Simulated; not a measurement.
# How the conductance of Cu/BN/Ni changes with thickness, part 3 of 8

Aim: the conductance of Cu/BN/Ni junctions as the barrier thickens. The lower electrode is Cu fcc(111), the upper one Ni fcc(111); the barrier is BN wurtzite(0001) (whole bilayers). In the first transport cell, after relaxation, the nearest pair of electrode and barrier is Cu–N at 2.00 Å, along the normal, at the lower face and Ni–N at 2.24 Å, along the normal, at the upper one. All share a net of side 2.567 Å, which strains the lower electrode by +0.0 %, the upper one by +3.1 % and the barrier by +0.3 %, against typed lattice constants near PBE's. The first steps treat the bulk electrodes alone.

PBE DFT, plane waves, PAW files (the session's first sound run).

So far. Step 2 (The strained electrode, electrode Cu fcc(111), spin …): Little changed from the start: no atom moved by 0.005 Å and no cell edge by 0.1 %.

## (4) Relaxing the interfaces

System of this step: Cu/BN/Ni. The cell holds 16 atoms: 4 Cu, 4 N, 4 B and 4 Ni. Its edges and angles: a = 2.567 Å, b = 2.567 Å, c = 38.712 Å, α = 90.0°, β = 90.0°, γ = 120.0°. Vacuum lies along c.

Tunnelling depends exponentially on distance, so the interfaces are relaxed first. A short slab in vacuum serves: only the barrier and the layers next to it are taken over, and later cells can add or drop layers in the barrier's middle. The dipole correction removes the field that unlike faces would set up across the vacuum.

input.yaml reads:

```yaml
crystal:
  lattice:
    - [2.567, 0.0, 0.0]
    - [-1.2835, 2.2230872115, 0.0]
    - [0.0, 0.0, 38.7120885252]
  atoms:
    - { symbol: Cu, position: [0.0, 0.0, 0.2066537948] }
    - { symbol: Cu, position: [0.33333333, 0.66666667, 0.2607884563] }
    - { symbol: Cu, position: [0.66666667, 0.33333333, 0.3149231177] }
    - { symbol: Cu, position: [0.0, 0.0, 0.3690577791] }
    - { symbol: "N", position: [0.0, 0.0, 0.4227877657] }
    - { symbol: B, position: [0.33333333, 0.66666667, 0.4362020286] }
    - { symbol: "N", position: [0.33333333, 0.66666667, 0.4773172897] }
    - { symbol: B, position: [0.0, 0.0, 0.4907315526] }
    - { symbol: "N", position: [0.0, 0.0, 0.5318468136] }
    - { symbol: B, position: [0.33333333, 0.66666667, 0.5452610765] }
    - { symbol: "N", position: [0.33333333, 0.66666667, 0.5863763375] }
    - { symbol: B, position: [0.0, 0.0, 0.5997906004] }
    - { symbol: Ni, position: [0.33333333, 0.66666667, 0.6393089486], spin: 0.7 }
    - { symbol: Ni, position: [0.66666667, 0.33333333, 0.6906547008], spin: 0.7 }
    - { symbol: Ni, position: [0.0, 0.0, 0.742000453], spin: 0.7 }
    - { symbol: Ni, position: [0.33333333, 0.66666667, 0.7933462052], spin: 0.7 }
magnetization:
  spin_polarized: true
kpoints:
  mp_grid: { grid: [12, 12, 1] }
scf:
  occupations: { method: fermi_dirac, width: 0.1 }
  max_iter: 150
hamiltonian:
  xc: pbe
efield:
  axis: 3
  dipole_correction: true
relax:
  f_tol: 0.04
  max_steps: 60
output:
  forces: true
```

Run with:

```bash
$ dft run input.yaml --threads 4 --pin off --max-ram 12288MiB --backend cpu --events-out ev --progress --plain --runs-dir out
```

Numbers of over 12 decimals in the logs are rounded to 6 here.

What it wrote:

```text
[...]
Crystal: 16 atoms, lattice volume = 220.917 Å³
Basis set: ecut = 420 eV, 4431 PW (Γ), exchange–correlation on 36×36×540 points (8 copies of the dense FFT grid, shifted against one another)
Bands: 110, of which v1, the nominal top of the filled ones, is band 90 counted from 1 (89 counted from 0)
Symmetry: 6 space group operations
k-points: 19 of 144 (time reversal used)
[...]
Starting moments: Σ|m| = 2.8 μB on 4 of 16 sites
[...]
SCF iter   1: F=—  HF=-52028.416850 eV  |F-HF|=—  |Δ(HF+E_count)|=         —  Δρ=1.32e-1 (↑1.28e-1 ↓1.32e-1)  dr2=1.34e3  dr2_m=2.44e-1  M=1.763 μB ∫|m|=1.951 μB  β_m=0.81  ethr=3.10e-3  p=0.000 e·Å  D=6.93e-8 V/Å  ΔV_dip=-0.00 eV  dr2_dipole=1.32e3  V_vac-E_F(+/−)=5.15/5.15 eV  ⟨swp⟩=7.3  Hψ=17614  notcnv=0  defer=95
[...]
efield: sawtooth ramp at fractional position 0.9500 (placed from the atoms, in the widest stretch of the axis that holds none; the zero of the levels goes with the place), width 0.1000; the density the first Hamiltonian is built on has a dipole p = 0.000 e·Å; the dipole correction subtracts the counter field D = 6.93e-8 V/Å, which shifts the + side's vacuum level by -0.00 eV against the − side's; the planar-averaged density in the ramp window peaks in size at 3.5e-5 e/Å³
[...]
spin=Collinear: LDOS preconditioning applied to the charge; magnetization (m = ρ↑ − ρ↓) channel mixes plain (no charge-response kernel on spin).
SCF iter   2: F=—  HF=-52022.794478 eV  |F-HF|=—  |Δ(HF+E_count)|=    5.62e0  Δρ=5.36e-2 (↑5.36e-2 ↓5.30e-2)  dr2=4.54e2  dr2_m=2.06e-2  M=1.810 μB ∫|m|=2.066 μB  β_m=0.34  ethr=3.10e-3  p=0.006 e·Å  D=4.67e-3 V/Å  ΔV_dip=-0.18 eV  dr2_dipole=4.53e2  V_vac-E_F(+/−)=5.21/5.39 eV  ⟨swp⟩=3.0  Hψ=9648  notcnv=0  defer=261
density mixer auto → msr1: a metal under ldos (density of states about μ 2.58 of a free-electron gas's, 32 screened modes)
SCF iter   3: F=—  HF=-52025.603814 eV  |F-HF|=—  |Δ(HF+E_count)|=    2.81e0  Δρ=6.56e-2 (↑6.56e-2 ↓6.45e-2)  dr2=2.12e2  dr2_m=6.41e-2  M=1.794 μB ∫|m|=2.110 μB  β_m=0.29  ethr=3.10e-3  p=-0.017 e·Å  D=-1.37e-2 V/Å  ΔV_dip=0.53 eV  dr2_dipole=1.89e2  V_vac-E_F(+/−)=4.73/4.20 eV  ⟨swp⟩=3.0  Hψ=8856  notcnv=0  defer=347
[...]
SCF iter  17: F=-52025.102247 eV  HF=-52025.102268 eV  |F-HF|=2.08e-5  |Δ(HF+E_count)|=   2.85e-7  Δρ=3.94e-5 (↑3.61e-5 ↓3.94e-5)  dr2=1.48e-5  dr2_m=4.01e-8  M=2.091 μB ∫|m|=2.397 μB  ethr=1.95e-8  p=-0.004 e·Å  D=-3.14e-3 V/Å  ΔV_dip=0.12 eV  dr2_dipole=5.39e-6  V_vac-E_F(+/−)=4.95/4.83 eV  ⟨swp⟩=3.1  Hψ=14525  notcnv=0
SCF 1 converged in 17 iterations: F = -52025.102247 eV  dr2 = 1.48e-5
[...]
relax step   1: F+E_penalty+E_count = -52025.10224676 eV  Δ(F+E_penalty+E_count) = +0.000e0 eV  max|allowed force component| = 1.978e0 eV/Å  Δτ_max = 0.0000 Å  (17 SCF iters, dr2 threshold 4.00e-5 eV, accepted)
[...]
SCF iter   1: F=—  HF=-52025.312523 eV  |F-HF|=—  |Δ(HF+E_count)|=         —  Δρ=4.81e-3 (↑4.78e-3 ↓4.81e-3)  dr2=2.07e-1  dr2_m=9.47e-4  M=2.095 μB ∫|m|=2.399 μB  β_m=1.00  ethr=1.06e-4  p=-0.004 e·Å  D=-3.14e-3 V/Å  ΔV_dip=0.12 eV  dr2_dipole=9.22e-2  V_vac-E_F(+/−)=4.94/4.82 eV  ⟨swp⟩=2.0  Hψ=15309  notcnv=0  defer=331
efield: sawtooth ramp at fractional position 0.9500 (handed on by an earlier solve), width 0.1000; the density the first Hamiltonian is built on has a dipole p = -0.004 e·Å; the dipole correction subtracts the counter field D = -3.14e-3 V/Å, which shifts the + side's vacuum level by +0.12 eV against the − side's; the planar-averaged density in the ramp window peaks in size at 3.5e-5 e/Å³
[...]
SCF iter   2: F=—  HF=-52025.286355 eV  |F-HF|=—  |Δ(HF+E_count)|=   2.62e-2  Δρ=2.83e-3 (↑2.83e-3 ↓2.82e-3)  dr2=9.53e-2  dr2_m=2.46e-5  M=2.100 μB ∫|m|=2.405 μB  β_m=0.45  ethr=1.06e-4  p=-0.003 e·Å  D=-2.58e-3 V/Å  ΔV_dip=0.10 eV  dr2_dipole=4.90e-2  V_vac-E_F(+/−)=4.95/4.85 eV  ⟨swp⟩=1.9  Hψ=5299  notcnv=0  defer=337
[...]
SCF iter   9: F=-52025.274848 eV  HF=-52025.274907 eV  |F-HF|=5.97e-5  |Δ(HF+E_count)|=   4.55e-7  Δρ=7.82e-5 (↑2.03e-5 ↓7.82e-5)  dr2=5.34e-5  dr2_m=3.31e-6  M=2.121 μB ∫|m|=2.428 μB  ethr=1.29e-8  p=-0.004 e·Å  D=-3.24e-3 V/Å  ΔV_dip=0.13 eV  dr2_dipole=9.56e-6  V_vac-E_F(+/−)=4.94/4.82 eV  ⟨swp⟩=2.5  Hψ=13962  notcnv=0
SCF 2 converged in 9 iterations: F = -52025.274848 eV  dr2 = 5.34e-5
relax step   2: F+E_penalty+E_count = -52025.27484767 eV  Δ(F+E_penalty+E_count) = -1.726e-1 eV  max|allowed force component| = 9.531e-1 eV/Å  Δτ_max = 0.0759 Å  (9 SCF iters, dr2 threshold 1.00e-4 eV, accepted)
SCF iter   1: F=—  HF=-52025.408145 eV  |F-HF|=—  |Δ(HF+E_count)|=         —  Δρ=9.02e-3 (↑7.92e-3 ↓9.02e-3)  dr2=6.47e-1  dr2_m=6.60e-2  M=2.107 μB ∫|m|=2.414 μB  β_m=1.00  ethr=2.44e-3  p=-0.004 e·Å  D=-3.24e-3 V/Å  ΔV_dip=0.13 eV  dr2_dipole=4.35e-1  V_vac-E_F(+/−)=4.96/4.84 eV  ⟨swp⟩=5.4  Hψ=12382  notcnv=0  defer=203
[...]
SCF iter   9: F=-52025.401061 eV  HF=-52025.401138 eV  |F-HF|=7.65e-5  |Δ(HF+E_count)|=   5.61e-5  Δρ=6.16e-5 (↑4.47e-5 ↓6.16e-5)  dr2=4.86e-5  dr2_m=9.23e-7  M=2.182 μB ∫|m|=2.497 μB  ethr=3.15e-8  p=-0.004 e·Å  D=-3.44e-3 V/Å  ΔV_dip=0.13 eV  dr2_dipole=3.02e-5  V_vac-E_F(+/−)=4.94/4.80 eV  ⟨swp⟩=3.4  Hψ=16636  notcnv=0
SCF 3 converged in 9 iterations: F = -52025.401061 eV  dr2 = 4.86e-5
relax step   3: F+E_penalty+E_count = -52025.40106112 eV  Δ(F+E_penalty+E_count) = -1.262e-1 eV  max|allowed force component| = 3.950e-1 eV/Å  Δτ_max = 0.1130 Å  (9 SCF iters, dr2 threshold 5.68e-5 eV, accepted)
[...]
relax step   4: F+E_penalty+E_count = -52025.42011697 eV  Δ(F+E_penalty+E_count) = -1.906e-2 eV  max|allowed force component| = 3.192e-2 eV/Å  Δτ_max = 0.0578 Å  (8 SCF iters, dr2 threshold 2.68e-5 eV, accepted)
[...]
SCF iter   7: F=-52025.420129 eV  HF=-52025.420129 eV  |F-HF|=7.45e-8  |Δ(HF+E_count)|=   5.92e-9  Δρ=2.34e-6 (↑1.18e-6 ↓2.34e-6)  dr2=7.67e-8  dr2_m=1.16e-9  M=2.215 μB ∫|m|=2.538 μB  ethr=3.38e-12  p=-0.004 e·Å  D=-3.46e-3 V/Å  ΔV_dip=0.13 eV  dr2_dipole=3.32e-9  V_vac-E_F(+/−)=4.94/4.81 eV  ⟨swp⟩=2.3  Hψ=13535  notcnv=0
SCF 5 converged in 7 iterations: F = -52025.420129 eV  dr2 = 7.67e-8
relax step   5: F+E_penalty+E_count = -52025.42012858 eV  Δ(F+E_penalty+E_count) = -1.161e-5 eV  max|allowed force component| = 3.123e-2 eV/Å  Δτ_max = 0.0000 Å  (7 SCF iters, accepted)
SCF converged after 7 iterations
Magnetization: 2.2155 μB (91.1077 up, 88.8923 down)
Absolute magnetization: 2.5400 μB (∫|ρ↑−ρ↓|, with the PAW one-centre terms)
[...]
Per-site moments (μB) at R_I (Å): [(6.48929209138575e-5, 1.048899), (3.954286663571643e-5, 1.048899), (1.897267827080654e-5, 1.048410), (0.000101918, 0.823227), (0.000115842, 0.637194), (1.78151733470201e-5, 0.637194), (0.000169464, 0.641611), (6.507820250916227e-5, 0.641611), (0.000357427, 0.641562), (0.000543195, 0.641562), (0.00228951, 0.644378), (-0.00288392, 0.644378), (0.184953, 0.923114), (0.661808, 1.020550), (0.743174, 1.012745), (0.760692, 1.012745)]
Free energy (F): -52025.420129 eV
[...]
Internal energy: -52025.131482 eV  (E = F + TS)
E sigma→0 (E₀):  -52025.275805 eV
Entropy (-TS):   -0.288646 eV (-18.040 meV/atom)
Fermi energy:    7.982501 eV
Dipole field:    D = -0.003385 V/Å  (p = -0.004132 e·Å, saw-weighted, corrected)
Work function:   Φ+ = 4.9370 eV   Φ− = 4.8060 eV
Levels:          The Fermi level and band energies are counted from a zero that moves with the ramp; work functions are not
[...]
--- Forces (eV/Å), atoms counted from 1 ---
  atom   1  Cu     0.00000000    -0.00000000    -0.00363126
  atom   2  Cu     0.00000000    -0.00000000    -0.00147998
  atom   3  Cu     0.00000000     0.00000000     0.00171088
  atom   4  Cu     0.00000000    -0.00000000    -0.02248821
  atom   5  N     -0.00000000     0.00000000    -0.00591640
  atom   6  B      0.00000000     0.00000000    -0.02836975
  atom   7  N      0.00000000    -0.00000000     0.00194022
  atom   8  B      0.00000000    -0.00000000     0.02956383
  atom   9  N      0.00000000     0.00000000    -0.01275246
  atom  10  B      0.00000000     0.00000000    -0.00351120
  atom  11  N     -0.00000000    -0.00000000    -0.01535182
  atom  12  B      0.00000000    -0.00000000     0.03122740
  atom  13  Ni     0.00000000    -0.00000000    -0.01578053
  atom  14  Ni     0.00000000     0.00000000     0.03019323
  atom  15  Ni     0.00000000    -0.00000000     0.01193943
  atom  16  Ni     0.00000000     0.00000000     0.00267897
  max |Σ_I F_I| component: 2.77e-5 eV/Å
--- Relaxed structure (5 steps of the walk, 5 accepted, 0 SCFs on fresh bases) ---
  F+E_penalty+E_count = -52025.42012858 eV   max|allowed force component| = 3.123e-2 eV/Å
  atoms:
    - { symbol: Cu, position: [6.938894110702394e-18, -1.0842021931650174e-17, 0.208450] }
    - { symbol: Cu, position: [0.333333, 0.666667, 0.261824] }
    - { symbol: Cu, position: [0.666667, 0.333333, 0.315719] }
    - { symbol: Cu, position: [6.938894110702392e-18, -1.0842021931650179e-17, 0.369055] }
    - { symbol: N, position: [6.93889411070239e-18, -1.0842021931650177e-17, 0.420608] }
    - { symbol: B, position: [0.333333, 0.666667, 0.431857] }
    - { symbol: N, position: [0.333333, 0.666667, 0.475148] }
    - { symbol: B, position: [6.938894110702382e-18, -1.0842021931650197e-17, 0.487342] }
    - { symbol: N, position: [6.938894110702382e-18, -1.0842021931650196e-17, 0.530155] }
    - { symbol: B, position: [0.333333, 0.666667, 0.542339] }
    - { symbol: N, position: [0.333333, 0.666667, 0.585297] }
    - { symbol: B, position: [6.938894110702372e-18, -1.0842021931650214e-17, 0.598050] }
    - { symbol: Ni, position: [0.333333, 0.666667, 0.643104] }
    - { symbol: Ni, position: [0.666667, 0.333333, 0.695063] }
    - { symbol: Ni, position: [6.938894110702374e-18, -1.0842021931650213e-17, 0.746237] }
    - { symbol: Ni, position: [0.333333, 0.666667, 0.796799] }
```

It took 2.2 min on 4 threads of Arm Neoverse V2, shared host; peak memory 1.3 GiB.

Relaxation path:

```
step  energy less that of the first step (eV)  largest force component (eV/Å)
   1                                   0.0000                          1.9778
   2                                  -0.1726                          0.9531
   3                                  -0.2988                          0.3950
   4                                  -0.3179                          0.0319
   5                                  -0.3179                          0.0312
```

Forces are held to the 6 operations that the run works with; a distortion that breaks them can't arise in this run.

The atoms that moved most (Å):

```
atom     dx     dy      dz  length
Ni14  0.000  0.000   0.171   0.171
  B6  0.000  0.000  -0.168   0.168
Ni15  0.000  0.000   0.164   0.164
Ni13  0.000  0.000   0.147   0.147
Ni16  0.000  0.000   0.134   0.134
  B8  0.000  0.000  -0.131   0.131
 B10  0.000  0.000  -0.113   0.113
  N5  0.000  0.000  -0.084   0.084
```

This step gave:

| Quantity | Value |
| --- | --- |
| free energy | -52025.4201 eV |
| Fermi energy | 7.983 eV |
| magnetization | 2.215 μB |
| absolute magnetization | 2.540 μB |
| work function, upper face | 4.937 eV |
| work function, lower face | 4.806 eV |
| dipole moment | -0.004132 e·Å |
| dipole field | -0.003385 V/Å |

The largest force component on a free atom ends at 0.031 eV/Å. The work functions of the outer faces are 4.81 and 4.94 eV.

## (5) Transmission over a wide range of energy

This step: PBE DFT, plane waves, PAW files; ballistic transmission by layer matching between semi-infinite leads.

System of this step: Cu/BN/Ni. The cell holds 26 atoms: 8 Cu, 4 N, 4 B and 10 Ni. Cell: a = 2.567 Å, b = 2.567 Å, c = 57.219 Å, α = 90.0°, β = 90.0°, γ = 120.0°. Regions: left electrode, 8 atoms (8 Cu); barrier, 8 atoms (4 N and 4 B); right electrode, 10 atoms (10 Ni). Vacuum lies along c.

The relaxed core is set between ideal electrode layers (this cell holds 8 atomic planes between the electrodes; where that differs from the relaxed slab, whole periods were copied in or cut out without a new relaxation), which the solver continues as semi-infinite leads. A wide energy window on a coarse mesh (18×18) shows where the Fermi level lies against the barrier's bands; the projected density of states shows how far the metals' states reach in.

input.yaml reads:

```yaml
crystal:
  lattice:
    - [2.567, 0.0, 0.0]
    - [-1.2835, 2.2230872115, 0.0]
    - [0.0, 0.0, 57.2188241044]
  atoms:
    - { symbol: Cu, position: [0.66666667, 0.33333333, 0.122337362] }
    - { symbol: Cu, position: [0.0, 0.0, 0.1589446809] }
    - { symbol: Cu, position: [0.33333333, 0.66666667, 0.1955519997] }
    - { symbol: Cu, position: [0.66666667, 0.33333333, 0.2321593185] }
    - { symbol: Cu, position: [0.0, 0.0, 0.2687666373] }
    - { symbol: Cu, position: [0.33333333, 0.66666667, 0.3053739561] }
    - { symbol: Cu, position: [0.66666667, 0.33333333, 0.3419812749] }
    - { symbol: Cu, position: [0.0, 0.0, 0.3780665807] }
    - { symbol: "N", position: [0.0, 0.0, 0.4129450117] }
    - { symbol: B, position: [0.33333333, 0.66666667, 0.4205557888] }
    - { symbol: "N", position: [0.33333333, 0.66666667, 0.449844563] }
    - { symbol: B, position: [0.0, 0.0, 0.4580945749] }
    - { symbol: "N", position: [0.0, 0.0, 0.4870607667] }
    - { symbol: B, position: [0.33333333, 0.66666667, 0.4953038929] }
    - { symbol: "N", position: [0.33333333, 0.66666667, 0.5243673798] }
    - { symbol: B, position: [0.0, 0.0, 0.5329958262] }
    - { symbol: Ni, position: [0.33333333, 0.66666667, 0.5634778076], spin: 0.7 }
    - { symbol: Ni, position: [0.66666667, 0.33333333, 0.5986313308], spin: 0.7 }
    - { symbol: Ni, position: [0.0, 0.0, 0.6335102442], spin: 0.7 }
    - { symbol: Ni, position: [0.33333333, 0.66666667, 0.6683891576], spin: 0.7 }
    - { symbol: Ni, position: [0.66666667, 0.33333333, 0.703268071], spin: 0.7 }
    - { symbol: Ni, position: [0.0, 0.0, 0.7381469844], spin: 0.7 }
    - { symbol: Ni, position: [0.33333333, 0.66666667, 0.7730258978], spin: 0.7 }
    - { symbol: Ni, position: [0.66666667, 0.33333333, 0.8079048112], spin: 0.7 }
    - { symbol: Ni, position: [0.0, 0.0, 0.8427837246], spin: 0.7 }
    - { symbol: Ni, position: [0.33333333, 0.66666667, 0.877662638], spin: 0.7 }
magnetization:
  spin_polarized: true
kpoints:
  mp_grid: { grid: [12, 12, 1] }
scf:
  occupations: { method: fermi_dirac, width: 0.1 }
  max_iter: 150
hamiltonian:
  xc: pbe
output:
  transmission:
    kmesh: [18, 18]
    e_range: [-2.5, 2.5]
    de: 0.1
    leads: [[3, 4], [21, 22]]
  dos: { projected: true, e_range: [-6, 5], de: 0.05 }
  write_potential: true
  write_density: true
  volumetric_format: npy
  elf: true
```

What it wrote:

```text
[...]
Crystal: 26 atoms, lattice volume = 326.529 Å³
Basis set: ecut = 420 eV, 6557 PW (Γ)
Bands: 223, of which v1, the nominal top of the filled ones, is band 182 counted from 1 (181 counted from 0)
Symmetry: 6 space group operations
[...]
k-points: 19 of 144 (time reversal used)
[...]
Starting moments: Σ|m| = 7 μB on 10 of 26 sites
[...]
SCF iter   1: F=—  HF=-113563.758442 eV  |F-HF|=—  |Δ(HF+E_count)|=         —  Δρ=1.77e-1 (↑1.59e-1 ↓1.77e-1)  dr2=9.50e3  dr2_m=6.23e0  M=1.155 μB ∫|m|=1.387 μB  β_m=0.30  ethr=3.10e-3  ⟨swp⟩=6.3  Hψ=32080  notcnv=0  defer=261
[...]
SCF iter  22: F=-113564.464324 eV  HF=-113564.464324 eV  |F-HF|=7.82e-8  |Δ(HF+E_count)|=   2.55e-9  Δρ=1.70e-6 (↑7.14e-7 ↓1.70e-6)  dr2=7.84e-8  dr2_m=1.37e-9  M=6.089 μB ∫|m|=6.984 μB  ethr=2.75e-11  ⟨swp⟩=11.5  Hψ=37963  notcnv=0
SCF 1 converged in 22 iterations: F = -113564.464324 eV  dr2 = 7.84e-8
[...]
transmission: 351 of 3478 steps passed
transmission: 696 of 3478 steps passed
[...]
transmission: 3478 of 3478 steps passed
WARN: The output density's exchange-correlation potential varies sharply where the density is thin. Do not read a vacuum level from v_tot or v_xc, or from such a field of the output density. On a cell that repeats whose density bears no net charge and no dipole along the vacuum's axis use v_es (v_loc + v_h of the components); under efield.dipole_correction with no amplitude use v_es + v_field, which holds any externa [...]
SCF converged after 22 iterations
Magnetization: 6.0889 μB (185.0444 up, 178.9556 down)
Absolute magnetization: 6.9916 μB (∫|ρ↑−ρ↓|, with the PAW one-centre terms)
[...]
Per-site moments (μB) at R_I (Å): [(-1.1735507769035428e-5, 1.058443), (-8.151663023799841e-6, 1.058443), (-6.0482388520276225e-6, 1.058443), (-5.889122657799424e-6, 1.058443), (-9.641883202851582e-6, 1.058443), (-1.1363312547070882e-5, 1.058443), (-1.4117212725697358e-6, 1.048410), (8.733555924924823e-5, 0.823227), (0.000129156, 0.637194), (1.3619076828808787e-5, 0.637194), (0.000188216, 0.641611), (6.07442487764791 [...]
Free energy (F): -113564.464324 eV
[...]
Internal energy: -113563.802929 eV  (E = F + TS)
E sigma→0 (E₀):  -113564.133627 eV
Entropy (-TS):   -0.661395 eV (-25.438 meV/atom)
Fermi energy:    11.571625 eV
[...]
--- Band table (eV; the first three rows and the last of 38) ---
  k-point 0 ↑: bands = [... 178 lower, 10.3300, 10.3935, 10.3935, 10.5067, 10.5067, 10.6651, 10.6651, 10.8195, ... 37 higher]
  k-point 1 ↑: bands = [... 178 lower, 10.3910, 10.4269, 10.4431, 10.4668, 10.5157, 10.5233, 10.6734, 10.6734, ... 37 higher]
  k-point 2 ↑: bands = [... 178 lower, 10.3484, 10.4224, 10.4295, 10.5046, 10.5708, 10.6259, 10.6967, 10.8425, ... 37 higher]
  k-point 18 ↓: bands = [... 178 lower, 13.6775, 14.8393, 14.8399, 14.8682, 14.9968, 14.9985, 15.2259, 15.3327, ... 37 higher]
--- Transmission ---
  basis      : 55 plane waves across, 47 finite elements along
  points     : 37, standing for a mesh of 18 x 18
  energies   : 51 from -2.500000 to 2.500000 eV about the Fermi level, 0.100000 eV apart; the leads are filled to 0.000000 eV, and channels, transmission and decay are at 0.000000 eV
  crystal 0  : Cu1, at the sites [3, 4], period 2.0946 Å, over 14.66 Å; its Hamiltonian steps by up to 24.9 meV
    offset         : up to 0.0000 Å between an atom of the period and one for which it stands
    channels       : 8.055556e-1 up, 8.055556e-1 down
    conductance    : none, the energies end too early or step too widely for 300 K: set another output.transmission.e_range or a lower de, or, where they end at an eighth of basis.ecutwfc, a higher one
    slowest decay  : 0.0837 /Å at (0.4444, 0.1111)
  crystal 1  : Ni1, at the sites [21, 22], period 1.9957 Å, over 17.96 Å; its Hamiltonian steps by up to 1.9 meV
[...]
channels       : 6.975309e-1 up, 1.787037e0 down
[...]
slowest decay  : 0.0786 /Å at (0.4444, 0.1111)
  junction   : crystal 0 to crystal 1, 13.63 to 40.55 Å
    transmission   : 1.410116e-2 up, 2.014683e-2 down
[...]
```

Wall time 6 min (4 threads); peak memory 3.7 GiB; 24 min of CPU time.

In the SCF lines HF is the Harris–Foulkes energy and dr2 the Hartree energy of the density residual, in eV; the loop may stop once dr2 is under the threshold and the program's other checks hold. Hψ counts applications of the Hamiltonian.

This step gave:

- free energy: -113564.4643 eV
- Fermi energy: 11.57 eV
- magnetization: 6.089 μB
- absolute magnetization: 6.992 μB
- level to which the leads are filled: 0 eV from the Fermi level
- transmission at the Fermi level, spin up: 0.01410
- transmission at the Fermi level, spin down: 0.02015
- potential step in the lower lead: 24.9 meV
- potential step in the upper lead: 1.9 meV

(Continued in part 4 of 8.)

[Logs are printed without paths, hosts, clocks, repeated set-up lines and the standing remarks that a program may print on its own settings, such as how far it seeks lower states.]

[Hosts, paths, dates, database ids (printed as entryN), source tags and the programs' standing remarks are cut or masked in the printed files.]
